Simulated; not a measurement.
# Monolayer V2NO2 (M2XT2-fcc type, a generated structure): relaxation and tunnelling images, part 3 of 3

The task: relax monolayer V2NO2 (M2XT2-fcc type, a generated structure) and compute the vacuum tail of its states by energy, as an STM tip samples it.

DFT PBE+D3(BJ), scalar-relativistic, plane waves, PAW. The steps go on from the part before.

## (5) Densities by energy window

The windows are in eV from the zero of bias; a denser mesh resolves them.

Input file input.yaml:

```yaml
crystal:
  lattice:
    - [2.8954832615, 0.0, 0.0]
    - [-1.4477416308, 2.5075620607, 0.0]
    - [0.0, 0.0, 24.3383078714]
  atoms:
    - { symbol: V, position: [0.3333333333, 0.6666666667, 0.5491132542], spin: -0.79 }
    - { symbol: V, position: [0.6666666667, 0.3333333333, 0.4508867835], spin: 0.79 }
    - { symbol: "N", position: [0.0, 0.0, 0.5000000564] }
    - { symbol: O, position: [0.6666666667, 0.3333333333, 0.5891250923] }
    - { symbol: O, position: [0.3333333333, 0.6666666667, 0.4108749077] }
basis:
  ecutwfc: 420
  fft_grid_basis: typed
kpoints:
  mp_grid: { grid: [27, 27, 1] }
hamiltonian:
  xc: pbe
  dispersion: d3bj
scf:
  occupations: { method: gaussian, width: 0.05 }
output:
  forces: true
  eigenvalues: true
  populations: true
  band_densities:
    - { e_range: [-2.0, -1.0] }
    - { e_range: [-1.0, -0.5] }
    - { e_range: [-0.5, -0.25] }
    - { e_range: [-0.25, 0.0] }
    - { e_range: [0.0, 0.25] }
    - { e_range: [0.25, 0.5] }
    - { e_range: [0.5, 1.0] }
    - { e_range: [1.0, 1.5] }
  band_residual_tolerance: 1.0e-05
  write_potential: true
  elf: true
  write_density: true
  volumetric_format: npy
efield:
  axis: 3
  dipole_correction: true
  ramp_width: 0.04
magnetization:
  spin_polarized: true
checkpoint:
  read: start.run
  write: ck
  compress: false
  write_wavefunctions: false
  write_every: 100000
```

Launch:

```sh
> dft run input.yaml --threads 1 --pin off --max-ram 2211MiB --backend cpu --events-out ev --progress --plain --runs-dir out
```

The program printed:

```text
Warning: checkpoint.read: spin seed differs: saved df02316d7bd0…, current af105d6dc442…; the loaded state replaces the seed-built initial guess (but the starting_ns of a DFT+U solve that opens without the state's occupation matrices), so the run may converge into the producing seed's basin, or, where the symmetry group that follows from this deck's starting moments and starting_ns does not hold the saved magnetisation, lose that magnetisation at its first build. Where atoms have moved since the state was saved, this difference can also decide whether moments are moved with them. A self-consistent run of this deck without the state starts from its starting moments and, under a DFT+U term, its starting_ns
Warning: RAYON_NUM_THREADS=1 ignored (pool sized by the plan → 1); use --threads N
Engine: dft, aarch64-unknown-linux-gnu
Pseudopotentials: kind: paw
Pseudopotential: V, paw, valence charge 13, recommended cutoff 420 eV (normal), V.paw
Pseudopotential: N, paw, valence charge 5, recommended cutoff 420 eV (normal), N.paw
Pseudopotential: O, paw, valence charge 6, recommended cutoff 420 eV (normal), O.paw
Functional definition: PBE
  parameter kappa = 0.804
  parameter beta = 0.06672455060314922
  exchange = pbe_x(kappa = kappa, mu = beta*pi^2/3)
  correlation = pbe_c(beta = beta)
Crystal: 5 atoms, lattice volume = 176.711 Å³
Basis set: ecut = 420 eV, 3441 PW (Γ), exchange–correlation on 40×40×360 points (8 copies of the dense FFT grid, shifted against one another)
Bands: 28, of which v1, the nominal top of the filled ones, is band 22 counted from 1 (21 counted from 0)
Symmetry: 6 space group operations
k-points: 75 of 729 (time reversal used)
Non-local potential: V, projectors of the file, l = 0: 3, l = 1: 2, l = 2: 3, l = 3: 1
Non-local potential: N, projectors of the file, l = 0: 2, l = 1: 2, l = 2: 1
Non-local potential: O, projectors of the file, l = 0: 2, l = 1: 2, l = 2: 1
PAW form: soft (Blöchl's): semilocal exchange-correlation on the pseudo side does not see the compensation charge
PAW one-centre angular grid: V, 590 points (default); XC on 64 Gauss nodes
PAW one-centre angular grid: N, 110 points (default); XC on 64 Gauss nodes
PAW one-centre angular grid: O, 110 points (default); XC on 64 Gauss nodes
Initial density: read from a saved state, or passed on in memory by an earlier SCF of this step, an earlier step, the calling program or the single point that the run made first
Starting moments: Σ|m| = 1.58 μB on 2 of 5 sites; this step starts from the density that it was given
Initial wavefunctions: pseudopotential atomic-orbital guess
Functional: x = pbe(κ = 0.804, μ = 0.2195149727645171), c = pbe(β = 0.06672455060314922)
iter 1 solved again at ethr=5.14e-7 eV; its pass at ethr=3.10e-3 eV (dr2=2.21e-4 eV) is discarded
SCF iter   1: F=—  HF=-7348.486194 eV  |F-HF|=—  |Δ(HF+E_count)|=         —  Δρ=1.09e-4 (↑1.08e-4 ↓1.09e-4)  dr2=2.00e-5  dr2_m=9.76e-6  M=-0.000 μB ∫|m|=1.978 μB  β_m=0.30  ethr=5.14e-7  p=-0.000 e·Å  D=-1.08e-7 V/Å  ΔV_dip=0.00 eV  dr2_dipole=3.48e-9  V_vac-E_F(+/−)=6.09/6.09 eV  ⟨swp⟩=4.2  Hψ=36287  notcnv=0
efield: sawtooth ramp at fractional position 0.9800 (handed on by an earlier solve), width 0.0400; the density the first Hamiltonian is built on has a dipole p = -0.000 e·Å; the dipole correction subtracts the counter field D = -1.08e-7 V/Å, which shifts the + side's vacuum level by +0.00 eV against the − side's; the planar-averaged density in the ramp window peaks in size at 3.0e-6 e/Å³
preconditioner: auto → LDOS  [metal: Δε(μ)=0.015 eV  Ē_g=8.944 eV  σ=0.050 eV  W_gap=0.16  n_scr=16 (ndim 8)  ℏωp=14.5 eV  f_vac=0.714  D(μ)=4.14/eV (n_scr^D=14)]
spin=Collinear: LDOS preconditioning applied to the charge; magnetization (m = ρ↑ − ρ↓) channel mixes plain (no charge-response kernel on spin).
SCF iter   2: F=—  HF=-7348.486198 eV  |F-HF|=—  |Δ(HF+E_count)|=   4.50e-6  Δρ=8.44e-5 (↑8.37e-5 ↓8.44e-5)  dr2=1.00e-5  dr2_m=6.94e-6  M=-0.000 μB ∫|m|=1.978 μB  β_m=0.65  ethr=4.65e-8  p=-0.000 e·Å  D=-8.96e-8 V/Å  ΔV_dip=0.00 eV  dr2_dipole=2.26e-9  V_vac-E_F(+/−)=6.09/6.09 eV  ⟨swp⟩=1.4  Hψ=4418  notcnv=0
density mixer auto → msr1: a metal under ldos (density of states about μ 2.21 of a free-electron gas's, 16 screened modes)
SCF iter   3: F=—  HF=-7348.486209 eV  |F-HF|=—  |Δ(HF+E_count)|=   1.08e-5  Δρ=3.68e-5 (↑3.68e-5 ↓3.67e-5)  dr2=3.21e-7  dr2_m=2.04e-6  M=-0.000 μB ∫|m|=1.981 μB  β_m=0.82  ethr=2.34e-8  p=-0.000 e·Å  D=-5.13e-8 V/Å  ΔV_dip=0.00 eV  dr2_dipole=2.59e-12  V_vac-E_F(+/−)=6.10/6.10 eV  ⟨swp⟩=2.0  Hψ=7301  notcnv=0
SCF iter   4: F=—  HF=-7348.486212 eV  |F-HF|=—  |Δ(HF+E_count)|=   3.21e-6  Δρ=2.15e-5 (↑2.15e-5 ↓2.14e-5)  dr2=4.46e-8  dr2_m=7.15e-7  M=-0.000 μB ∫|m|=1.983 μB  β_m=0.91  ethr=2.33e-10  p=-0.000 e·Å  D=-4.89e-8 V/Å  ΔV_dip=0.00 eV  dr2_dipole=2.53e-11  V_vac-E_F(+/−)=6.10/6.10 eV  ⟨swp⟩=20.9  Hψ=41651  notcnv=0
SCF iter   5: F=—  HF=-7348.486213 eV  |F-HF|=—  |Δ(HF+E_count)|=   1.04e-6  Δρ=8.27e-6 (↑8.27e-6 ↓7.78e-6)  dr2=1.28e-7  dr2_m=6.30e-8  M=0.000 μB ∫|m|=1.985 μB  β_m=0.96  ethr=1.04e-10  p=-0.000 e·Å  D=-1.96e-7 V/Å  ΔV_dip=0.00 eV  dr2_dipole=2.15e-10  V_vac-E_F(+/−)=6.10/6.10 eV  ⟨swp⟩=17.4  Hψ=39097  notcnv=0
SCF iter   6: F=—  HF=-7348.486213 eV  |F-HF|=—  |Δ(HF+E_count)|=   1.37e-7  Δρ=2.70e-6 (↑2.63e-6 ↓2.70e-6)  dr2=1.27e-8  dr2_m=5.89e-9  M=0.000 μB ∫|m|=1.985 μB  β_m=0.96  ethr=1.04e-10  p=0.000 e·Å  D=4.39e-7 V/Å  ΔV_dip=-0.00 eV  dr2_dipole=2.12e-12  V_vac-E_F(+/−)=6.10/6.10 eV  ⟨swp⟩=11.2  Hψ=35942  notcnv=0
SCF iter   7: F=-7348.486213 eV  HF=-7348.486213 eV  |F-HF|=1.10e-8  |Δ(HF+E_count)|=   5.30e-9  Δρ=9.30e-7 (↑9.30e-7 ↓8.43e-7)  dr2=3.82e-9  dr2_m=3.71e-10  M=0.000 μB ∫|m|=1.986 μB  ethr=2.95e-11  p=0.000 e·Å  D=2.89e-7 V/Å  ΔV_dip=-0.00 eV  dr2_dipole=9.34e-13  V_vac-E_F(+/−)=6.10/6.10 eV  ⟨swp⟩=13.3  Hψ=32279  notcnv=0
SCF 1 converged in 7 iterations: F = -7348.486213 eV  dr2 = 3.82e-9
WARN: The output density's exchange-correlation potential varies sharply where the density is thin. Do not read a vacuum level from v_tot or v_xc, or from such a field of the output density. On a cell that repeats whose density bears no net charge and no dipole along the vacuum's axis use v_es (v_loc + v_h of the components); under efield.dipole_correction with no amplitude use v_es + v_field, which holds any external_charges[].barrier, or the levels of the report's work_function block, which leave it out; under a non-zero efield.amplitude the vacuum is tilted and has no level; on a cell that repeats and bears such a dipole with no correction it is tilted too, and efield.dipole_correction with no amplitude gives each side of its ramp a level where efield: is served; in a cell that repeats whose density bears a net charge (total_charge, or a fill off its count) it is curved and has none; of a slab under crystal.periodic whose density bears no net charge use v_es, which has a level on each side, short of where the two are joined; of another it falls or rises all the way out and has none; of a slab beside external_charges read slab_vacuum_level instead, which it has where they leave it neutral. The grid or the basis barely resolves most such structure, and the values can differ between equally converged runs; as a rule a tighter scf.convergence.dr2_threshold does not remove it. Where the density itself ripples (under the LDA too) a higher basis.ecutwfc lessens it. The files hold the spikes' plane waves up to the density's cutoff. Files: v_tot_of_output_density and the like, and their columns of v_z.tsv (output.write_potential); v_xc_of_output_density and the like, and their columns of v_comp_z.tsv (output.write_potential_components). Measured: with its Gaussian average of σ = 0.25 Å subtracted twice, the exchange-correlation potential is over 0.1 eV at 1778 of the grid points where the equally averaged density (valence and model cores) is under 1e-3 e/Å³, and 0.754 eV at the most among them, at an averaged density of 3.0e-8 e/Å³. The input density's (outcome.potential() and, of a run that writes arrays, v_tot and v_xc) is over 0.1 eV, so measured, at 139 points of its own thin density, 0.437 eV at the most. See output.write_potential in the manual, Limitations
NSCF: frozen V_eff on 75 k-points
efield: sawtooth ramp at fractional position 0.9800 (kept from the solve that this one continues, or follows in the run), width 0.0400; the density the first Hamiltonian is built on has a dipole p = 0.000 e·Å; the dipole correction subtracts the counter field D = 2.89e-7 V/Å, which shifts the + side's vacuum level by -0.00 eV against the − side's; the planar-averaged density in the ramp window peaks in size at 3.1e-6 e/Å³
SCF converged after 7 iterations
Magnetization: 0.0000 μB (21.5000 up, 21.5000 down)
Absolute magnetization: 1.9853 μB (∫|ρ↑−ρ↓|, with the PAW one-centre terms)
Spin contamination: 0.7080 ħ² per cell (⟨S²⟩ above its minimum at these occupations)
Per-site moments (μB) at R_I (Å): [(-0.723589783718848, 0.7980498826745742), (0.7235965493691534, 0.7980500731893371), (-1.1428112694161664e-7, 0.847727812659198), (-0.0104560397530192, 0.7980498826745742), (0.010456159580282823, 0.7980500731893371)]
Free energy (F): -7348.486213 eV
Harris-Foulkes:  -7348.486213 eV  (|F-HF|=1.10e-8)
Internal energy: -7348.481048 eV  (E = F + TS)
E sigma→0 (E₀):  -7348.483631 eV
Entropy (-TS):   -0.005166 eV (-1.033 meV/atom)
Fermi energy:    -0.773729 eV
Dipole field:    D = -0.000001 V/Å  (p = -0.000001 e·Å, saw-weighted, corrected)
Work function:   Φ+ = 6.0963 eV   Φ− = 6.0963 eV
Levels:          The Fermi level and band energies are counted from a zero that moves with the ramp; work functions are not
--- Per-component energies (eV) ---
  E_band       = -972.530886
  E_kinetic    = 1155.138475
  E_local      = -59712.763143  (includes V_loc(G=0)·N_el)
  E_nonlocal   = 45.391142
  E_hartree    = 29308.473969
  E_xc         = -469.639017
  E_vxc        = -596.971849  (∫ρ·V_xc dr)
  E_paw        = -2665.512919  (= ΣΔE_a)
  E_vpaw       = -480.286373  (= ΣTr[D̂ρ^β])
  E_aug_tail   = 0.005514  (compensation charges beyond the density's cutoff)
  E_efield     = 0.000000  (sawtooth field / dipole correction)
  E_vefield    = 0.000000  (∫n·V_field dr)
  E_ewald      = 24991.605674
  E_disp       = -1.180742  (pairwise vdW)
  E_smearing   = -0.005166  (= −TS)
  E_closure    = -0.000000  (closes the sum)
  Σ components = -7348.486213   (vs F -7348.486213, Δ=0.00e0)
--- Forces (eV/Å), atoms counted from 1 ---
  atom   1  V      0.00000000     0.00000000    -0.00800592
  atom   2  V      0.00000000    -0.00000000     0.00800360
  atom   3  N     -0.00000000     0.00000000    -0.00001221
  atom   4  O     -0.00000000     0.00000000     0.00527304
  atom   5  O      0.00000000    -0.00000000    -0.00525791
  max |Σ_I F_I| component: 5.98e-7 eV/Å
--- Band table (eV; the first three rows and the last of 150) ---
  k-point 0 ↑: bands = ["-66.7991", "-65.8559", "-40.7083", "-40.4502", "-40.4502", "-39.7050", "-39.5432", "-39.5432", "-20.4765", "-20.1745", "-17.0562", "-8.3001", "-6.9083", "-6.9083", "-5.9634", "-5.7559", "-5.7559", "-3.6050", "-3.1677", "-3.1677", "-1.8819", "-1.8819", "-0.7866", "-0.3987", "-0.3987", "0.7697", "1.4333", "1.4333"]
  k-point 1 ↑: bands = ["-66.7984", "-65.8552", "-40.7070", "-40.4560", "-40.4514", "-39.7039", "-39.5491", "-39.5444", "-20.4616", "-20.1661", "-17.0563", "-8.2841", "-6.9327", "-6.8956", "-5.9249", "-5.8125", "-5.7494", "-3.5572", "-3.3142", "-3.2533", "-1.8262", "-1.8034", "-0.7988", "-0.3886", "-0.3634", "0.7616", "1.4230", "1.4386"]
  k-point 2 ↑: bands = ["-66.7963", "-65.8530", "-40.7033", "-40.4730", "-40.4549", "-39.7008", "-39.5662", "-39.5480", "-20.4182", "-20.1414", "-17.0557", "-8.2380", "-6.9940", "-6.8588", "-5.9655", "-5.8123", "-5.7308", "-3.6870", "-3.4572", "-3.4340", "-1.7382", "-1.6242", "-0.7971", "-0.3525", "-0.2846", "0.7394", "1.4025", "1.4520"]
  k-point 74 ↓: bands = ["-66.7384", "-65.7937", "-40.7526", "-40.7160", "-40.6045", "-39.8512", "-39.8162", "-39.6139", "-19.5666", "-19.5301", "-16.3741", "-7.8437", "-7.7644", "-7.0484", "-6.8401", "-6.3881", "-5.3625", "-5.3446", "-4.8467", "-4.7489", "-1.0764", "-1.0080", "-0.2579", "0.0109", "0.5243", "0.8452", "1.9375", "2.3212"]
--- Löwdin populations: 5 sites ---
  site symbol       q [e]    m [muB]
     0      V     11.8785    -0.9620
     1      V     11.8785     0.9620
     2      N      5.8482    -0.0000
     3      O      6.6082    -0.0092
     4      O      6.6082     0.0092
  spilling = 0.004148 (of n_electrons = 43.000000)
--- Band densities, each state counted as filled ---
  window                                       electrons  max residual (eV)  cut levels
  e_range: [-2, -1]                  0.249657 + 0.249657             7.1e-9           0
  e_range: [-1, -0.5]                0.790123 + 0.790123             7.0e-9           0
  e_range: [-0.5, -0.25]             0.167353 + 0.167353             7.0e-9           0
  e_range: [-0.25, 0]                0.292181 + 0.292181             9.9e-9           0
  e_range: [0, 0.25]                 0.584362 + 0.584362             5.0e-6           0
  e_range: [0.25, 0.5]               0.768176 + 0.768176             3.4e-6           0
  e_range: [0.5, 1]                  1.404664 + 1.404664             3.5e-6           0
  e_range: [1, 1.5]                  0.990398 + 0.990398             3.6e-6           0
```

Run time: 3.7 min. Hardware: 1 thread of Arm Neoverse V2, shared host; peak memory 0.84 GiB.

This gives work function 6.10 eV.

band_densities.tsv:

```
# window	n_electrons_up	n_electrons_dn	max_residual_ev	n_cut_levels
# fermi_ev = -0.773729
# range_zeros_ev = -0.773729 -0.773729
# range_zeros_ev: from where a range's energies are measured, in spin up and in spin down where the run solves two channels
e_range_-2_-1	0.249657	0.249657	7.080e-9	0
e_range_-1_-0.5	0.790123	0.790123	7.032e-9	0
e_range_-0.5_-0.25	0.167353	0.167353	6.992e-9	0
e_range_-0.25_0	0.292181	0.292181	9.898e-9	0
e_range_0_0.25	0.584362	0.584362	4.990e-6	0
e_range_0.25_0.5	0.768176	0.768176	3.437e-6	0
e_range_0.5_1	1.404664	1.404664	3.493e-6	0
e_range_1_1.5	0.990398	0.990398	3.602e-6	0
```

## (6) STM images

Simulated STM (Tersoff–Hamann, s-wave tip, no tip–sample forces).

Images at several biases, each described by its contrast.

| bias | set point (e/Å³) | corrugation | brightest over |
| --- | --- | --- | --- |
| −2.00 V | 3.3 × 10⁻⁵ | 35 pm | top O atoms |
| −1.00 V | 2.5 × 10⁻⁵ | 28 pm | top O atoms |
| −0.50 V | 1.2 × 10⁻⁵ | 24 pm | top O atoms |
| −0.25 V | 9.1 × 10⁻⁶ | 28 pm | top O atoms |
| +0.25 V | 9.4 × 10⁻⁶ | 41 pm | top O atoms |
| +0.50 V | 2.3 × 10⁻⁵ | 33 pm | top O atoms |
| +1.00 V | 5.6 × 10⁻⁵ | 28 pm | top O atoms |
| +1.50 V | 7.4 × 10⁻⁵ | 30 pm | top O atoms |

The slab has states at the Fermi level, though not all of them need reach the top face. Its work function (top face) is 6.10 eV.

Constant-current image at a set point of 2.4 × 10⁻⁶ e/Å³, bias −0.25 V (filled states), over one surface cell. Columns run along a, rows up along b; exposed atoms at O (0.67, 0.33), V (0.33, 0.67), N (0.00, 0.00).

Ten even steps from ' ' (0.00 pm) to '@' (15.60 pm):
```
::::::----------------::::::
--::::::::::::::::::::::----
----::....    ....::--------
==--::..      ..::--====++==
==--::        ::--==++****++
++--::      ::--++**######**
++--::....::--++##%%%%%%%%##
++--::..::--++##%%@@@@@@%%##
==--::::--==**%%@@@@@@@@%%**
==--::--==++##%%@@@@@@%%##++
--::::--==**##%%@@@@%%##**==
--::----++**##%%%%%%##**++--
::::----==++**####**++==----
::::----====++++++====----::
```

The brightest spots lie over the top O atoms; the darkest points are over the V atoms about 1.0 Å below the slab's top atoms. The corrugation is 16 pm at a mean tip height of 3.0 Å.

Constant-current image at a set point of 6.1 × 10⁻⁷ e/Å³, bias +0.25 V (empty states), over one surface cell. Columns run along a, rows up along b; exposed atoms at O (0.67, 0.33), V (0.33, 0.67), N (0.00, 0.00).

Values in pm, 14 rows by 14 columns:
```
 3.74  3.88  4.15  4.50  4.87  5.18  5.36  5.36  5.18  4.87  4.50  4.15  3.88  3.74
 4.39  4.15  3.82  3.48  3.19  3.01  2.95  3.01  3.19  3.48  3.82  4.15  4.39  4.48
 5.31  4.50  3.48  2.44  1.59  1.12  1.12  1.59  2.44  3.48  4.50  5.31  5.75  5.75
 6.30  4.87  3.19  1.59  0.43  0.00  0.43  1.59  3.19  4.87  6.30  7.25  7.59  7.25
 7.18  5.18  3.01  1.12  0.00  0.00  1.12  3.01  5.18  7.18  8.67  9.47  9.47  8.67
 7.78  5.36  2.95  1.12  0.43  1.12  2.95  5.36  7.78  9.76 11.05 11.49 11.05  9.76
 7.99  5.36  3.01  1.59  1.59  3.01  5.36  7.99 10.35 12.09 13.00 13.00 12.09 10.35
 7.78  5.18  3.19  2.44  3.19  5.18  7.78 10.35 12.44 13.79 14.26 13.79 12.44 10.35
 7.18  4.87  3.48  3.48  4.87  7.18  9.76 12.09 13.79 14.69 14.69 13.79 12.09  9.76
 6.30  4.50  3.82  4.50  6.30  8.67 11.05 13.00 14.26 14.69 14.26 13.00 11.05  8.67
 5.31  4.15  4.15  5.31  7.25  9.47 11.49 13.00 13.79 13.79 13.00 11.49  9.47  7.25
 4.39  3.88  4.39  5.75  7.59  9.47 11.05 12.09 12.44 12.09 11.05  9.47  7.59  5.75
 3.74  3.74  4.48  5.75  7.25  8.67  9.76 10.35 10.35  9.76  8.67  7.25  5.75  4.48
 3.50  3.74  4.39  5.31  6.30  7.18  7.78  7.99  7.78  7.18  6.30  5.31  4.39  3.74
```

The brightest spots lie over the top O atoms; the darkest points are over the V atoms about 1.0 Å below the slab's top atoms. The corrugation is 15 pm at a mean tip height of 3.5 Å.

## (7) More from the same densities

Decay of the current with height.

Near 4 Å the plane average falls as exp(−2.87 z/Å), a factor of 18 per ångström, which gives an apparent barrier of 7.8 eV (0.952 eV Å² times the slope squared). The vacuum level lies 6.10 eV above zero bias.

Spin polarisation of the tunnelling density.

At −0.50 V it is nearly uniform at −41 %. The cell's net moment is 0.0 μB; the highest magnetic atoms carry −0.7 μB (V, 1.0 Å below the top) and +0.7 μB (V, 3.4 Å below the top).

Shares of each window's states by atomic plane (%), top plane first:

```csv
window (eV),states,1 O,2 V,3 N,4 V,5 O
-2 to -1,0.50,17,26,14,26,17
-1 to -0.5,1.58,12,31,14,31,12
-0.5 to -0.25,0.33,9,35,12,35,9
-0.25 to +0,0.58,9,36,11,36,9
+0 to +0.25,1.17,7,38,10,38,7
+0.25 to +0.5,1.54,9,35,12,35,9
+0.5 to +1,2.81,10,34,13,34,10
+1 to +1.5,1.98,7,37,11,37,7
```

## (8) Results

What follows sums up all 3 parts.

```
                            quantity         value
             work function, top face       6.10 eV
         gap of the slab on its mesh  none (metal)
                              moment  0.00 μB/cell
corrugation at −0.25 V, tip 3.0 Å up         16 pm
corrugation at +0.25 V, tip 3.5 Å up         15 pm
```

**Reading.** At −0.25 V the brightest spots lie over the top O atoms; the darkest points are over the V atoms about 1.0 Å below the slab's top atoms. At +0.25 V the brightest spots lie over the top O atoms; the darkest points are over the V atoms about 1.0 Å below the slab's top atoms. The model has an s-wave tip and no tip-sample forces.
